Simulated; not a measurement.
# Th3Si2 (U3Si2 type): other levels of theory at one geometry

The task here is to estimate one member of a computed series from the others.

Program: an electronic-structure code. Level of theory: DFT at several levels, plane waves, PAW. These are calculated values, not measurements.

2 further runs of the same task are left out: 2 that didn't finish.

**The structure to begin with**

Symmetry: P4/mbm, No. 127, tetragonal system. The conventional cell has a = 7.851 Å, b = 7.851 Å, c = 4.151 Å, α = 90.00°, β = 90.00°, γ = 90.00°. Th (site symmetry 4/m) has 4 Si at 3.17 Å and 8 Th at 3.55 Å as nearest neighbours. Th (site symmetry m2m) is surrounded by 6 Si at 3.09 to 3.15 Å and 4 Th at 3.55 Å. Si (site symmetry m2m) is surrounded by 1 Si at 2.51 Å and 8 Th at 3.09 to 3.17 Å.

As a file:

```cif
data_structure
_symmetry_space_group_name_H-M 'P4/mbm'
_symmetry_Int_Tables_number 127
_cell_length_a 7.8510
_cell_length_b 7.8510
_cell_length_c 4.1507
_cell_angle_alpha 90.000
_cell_angle_beta 90.000
_cell_angle_gamma 90.000
_cell_volume 255.84
loop_
_atom_site_label
_atom_site_type_symbol
_atom_site_symmetry_multiplicity
_atom_site_Wyckoff_symbol
_atom_site_fract_x
_atom_site_fract_y
_atom_site_fract_z
_atom_site_occupancy
Th1 Th 2 a 0.00000 0.00000 0.00000 1
Th2 Th 4 h 0.18092 0.68092 0.50000 1
Si1 Si 4 g 0.38707 0.88707 0.00000 1
```

This cell comes from an earlier session at PBE: 25.584 Å³/atom at 0.00 GPa, on a 4×4×6 mesh, no gap.

Levels to run: PBE+SOC; r²SCAN; PBEsol; LDA. Hardware: 4 threads of an x86-64 CPU, shared host.

The first run:

The input, input.yaml:

```yaml
crystal:
  lattice:
    - [7.8510337356, 0.0, 0.0]
    - [0.0, 7.8510337356, 0.0]
    - [0.0, 0.0, 4.1507071592]
  atoms:
    - { symbol: Th, position: [0.0, 0.0, 0.0] }
    - { symbol: Th, position: [0.5, 0.5, 0.0] }
    - { symbol: Th, position: [0.1809218219, 0.6809218219, 0.5] }
    - { symbol: Th, position: [0.6809218219, 0.8190781781, 0.5] }
    - { symbol: Th, position: [0.3190781781, 0.1809218219, 0.5] }
    - { symbol: Th, position: [0.8190781781, 0.3190781781, 0.5] }
    - { symbol: Si, position: [0.3870697007, 0.8870697007, 0.0] }
    - { symbol: Si, position: [0.8870697007, 0.6129302993, 0.0] }
    - { symbol: Si, position: [0.1129302993, 0.3870697007, 0.0] }
    - { symbol: Si, position: [0.6129302993, 0.1129302993, 0.0] }
basis:
  ecutwfc: 420
  ecutrho_ratio: 4
kpoints:
  mp_grid: { grid: [4, 4, 6] }
hamiltonian:
  xc: pbe
scf:
  occupations: { method: gaussian, width: 0.05 }
output:
  forces: true
  stress: true
  eigenvalues: true
  populations: true
  hubbard: { sites: [{ species: Th, l: f }] }
  dos: { projected: true, de: 0.02 }
  write_density: true
  write_potential: true
  elf: true
  volumetric_format: npy
magnetization:
  noncollinear: true
  spin_orbit: true
```

Run with:

```
dft run input.yaml --threads 4 --pin off --max-ram 6144MiB --backend cpu --events-out ev --progress --plain --runs-dir out
```

Among the steps run: PBE+SOC; r²SCAN; PBEsol; LDA.

One table of the session follows, with a row left open; its other results are not shown here.

```
  level  pressure (GPa)
    PBE             0.0
    LDA            -4.8
 PBEsol            -3.2
PBE+SOC               ?
 r²SCAN             0.5
```

Q: Estimate the row for PBE+SOC from the others.

As computed: pressure (GPa): -0.3. In the column «pressure (GPa)» it lies between PBEsol (-3.2) and PBE (0.0).

The pressure runs from -4.8 GPa (LDA) to 0.5 GPa (r²SCAN); a negative pressure means that level wants a smaller cell, a positive one a larger cell. Total energies of different levels have different zeros and can't be compared.

Wall-clock times with 10 atoms in the input: PBEsol single point, 11 s; LDA single point, 12 s; r2SCAN single point, 17 s; PBE single point, 52 s; PBE single point with spin-orbit coupling, 83 s. They ran on 4 threads (processor not recorded). The times give a sense of scale, and aren't a controlled comparison. The program was a development build.
